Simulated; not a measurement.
**Gd2SeO2 with scf.mixing.algorithm, scf.mixing.beta, scf.mixing.ndim changed**

All numbers are calculated (PBEsol+U (Gd 5 eV), collinear spin, no spin-orbit coupling; PAW set soft_2, 420 eV, k-mesh 9×9×4), not measured. These are the settings of the reference run.

Cell:

```
Gd O Se
1.0
     3.86224    0.00000    0.00000
    -1.93112    3.34480    0.00000
     0.00000    0.00000    6.82695
Gd O Se
2 2 1
Direct
  0.33333 0.66667 0.28910
  0.66667 0.33333 0.71090
  0.33333 0.66667 0.62589
  0.66667 0.33333 0.37411
  0.00000 0.00000 0.00000
```

The reference run of this cell is solved again as a single point with these keys changed:

| key | reference run | changed run |
| --- | --- | --- |
| scf.mixing.algorithm | not typed | anderson |
| scf.mixing.beta | not typed | 0.9 |
| scf.mixing.ndim | not typed | 8 |

How far do the results move?



```
                                    quantity  reference run  changed run
energy, changed less reference (meV an atom)              0          0.0
                              pressure (GPa)            0.0          0.0
                        largest force (eV/Å)           0.00         0.00
                        gap on the mesh (eV)           1.81         1.81
                     moment of the cell (μB)          14.00        14.00
```

The results hardly move, so these settings together matter little here, or the typed value is the one that the program takes anyway. It took 13 iterations.

Caveats: the reference run: open f or d shells may hold a state above the lowest; a single point, atoms not relaxed again; semilocal functionals make gaps too small and can close them.

Of two timed runs behind this (inputs of 5 atoms), the shorter took 6.8 s of wall time and the longer 25 s, on 8 threads of Arm Neoverse V1. For example: PBEsol+U cell relaxation, 25 s. Launch command: `dft run input.yaml --threads 8 --pin off --max-ram 14336MiB --backend cpu --events-out ev --progress --plain --runs-dir out`. The hosts were shared, and the program was a development build.
